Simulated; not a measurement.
Method: DFT PBE, scalar-relativistic, plane waves, PAW. All cells share a 420 eV cutoff and Γ-centred k meshes spaced at most about 0.3 Å⁻¹ (about 0.25 or finer for metals, 2π included). No spin polarisation.

These are static total energies at zero pressure.

Question: Order these relaxed structures of Li5Ge2N by energy, lowest first, with the energy over the lowest of them.
A. Space group Immm (No. 71), orthorhombic, a = 3.740 Å, b = 7.041 Å, c = 10.034 Å. Li on a site of symmetry m has 1 N at 1.89 Å, 4 Li at 2.66–2.67 Å and 3 Ge at 2.82–2.88 Å; around Li on a site of symmetry mmm lie 2 N at 1.87 Å; Ge has 1 Ge at 2.39 Å and 6 Li at 2.82–2.88 Å; N is surrounded by 6 Li at 1.87–1.89 Å.
B. Space group Pmmm (No. 47), orthorhombic, a = 3.842 Å, b = 5.325 Å, c = 6.062 Å. Li on a site of symmetry mmm is surrounded by 2 N at 1.92 Å, 8 Li at 2.72 Å and 2 Ge at 3.03 Å; around Li on a site of symmetry m lie 1 N at 1.92 Å, 1 Li at 2.55 Å, 4 Li at 2.72–2.87 Å and 4 Ge at 2.80–2.86 Å; Ge on its first site has 2 Ge at 2.66 Å, 8 Li at 2.80 Å and 2 Li at 3.03 Å; around N lie 6 Li at 1.92 Å; 1 more site not described.

Answer: B (0 meV/atom), A (49 meV/atom). Counting Ge or Li atoms around N (for each partner element, those within 1.25 times its shortest distance or 1.15 times the sum of covalent radii, where it is the nearest in units of that sum or under 1.3): B has N 6; A has N 6. A holds Ge–Ge pairs (shortest 2.39 Å); in B the shortest Ge–Ge distance is 2.66 Å, near bonding range too. Both come from invented guesses. The lowest form computed isn't among them: it has space group Pm (No. 6), 14.6 Å³/atom and lies 34 meV/atom below the best shown.

Cells relaxed within their symmetry can be saddle points. Some structure types and database cells were kept out of the candidates from the start, so a known form may be missing.
